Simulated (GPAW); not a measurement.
Runs of GPAW 26.7.0 on CeS. It takes space group Fm-3m (No. 225, cubic). Conventional cell: a = 5.766 Å, b = 5.766 Å, c = 5.766 Å, α = 90.00°, β = 90.00°, γ = 90.00°. Ce (site symmetry m-3m) is surrounded by 6 S at 2.88 Å. S (site symmetry m-3m) is surrounded by 6 Ce at 2.88 Å. The cell comes from a database or a generator and needn't be the stable form of this composition.

| level | potentials or basis | spin | U | fixed moment (μB) | gap on the mesh (eV) | pressure (GPa) | moment (μB) |
| --- | --- | --- | --- | --- | --- | --- | --- |
| PBE+U | GPAW PAW data sets (gpaw-data 1.2.1), pw | collinear, random start | Ce f U = 4 eV | - | none | (b) | 0.90 |
| PBE | GPAW PAW data sets (gpaw-data 1.2.1), pw | collinear, zero start | - | 0.0 | - | -3.1 | 0.00 |
| LDA+U | the program's PAW data sets (release 1.2.1) made for this functional, pw | collinear, zero start | Ce f U = 3 eV | 0.0 | - | (a) | 0.00 |
| LDA+U | the program's PAW data sets (release 1.2.1) made for this functional, pw | off | Ce f U = 6 eV | - | none | -11.6 | - |
| PBE+U | GPAW PAW data sets (gpaw-data 1.2.1), pw | collinear, zero start | Ce f U = 4 eV | 0.0 | - | -5.4 | 0.00 |

Alike in all rows: task single point; cell as given; k mesh 6 × 6 × 6; cutoff (eV) 800; smearing gaussian 0.05 eV.

Task: Fill in the values left out.

Result: (a) -10.1; (b) -4.3.

Caveats: one-centre terms of the f shell are cut off; the magnetic or orbital state may not be the lowest (some runs); spin-orbit coupling is left out, which moves the levels of the heavy elements (some runs); the total moment is fixed, so each spin has its own Fermi level (some runs); without U or exact exchange the f levels are misplaced, which can close gaps and shift moments and volumes (some runs); U without spin polarisation on a metal has little footing (some runs).

A k mesh can miss the band edges, and the runs leave out spin-orbit coupling on Ce.

A gap of «none» marks a metal or a gap under the smearing width.

Wall time of the runs with 2 atoms in the input: LDA+U single point (2 runs), 22 to 54 s each; PBE single point, 39 s; PBE+U single point (2 runs), 64 s to 3 min each. They ran on one thread of Arm Neoverse V2 or Intel Xeon Platinum 8259CL (Skylake/Cascade Lake). Each time covers all that its run computed. The hosts were shared, so the times are rough.
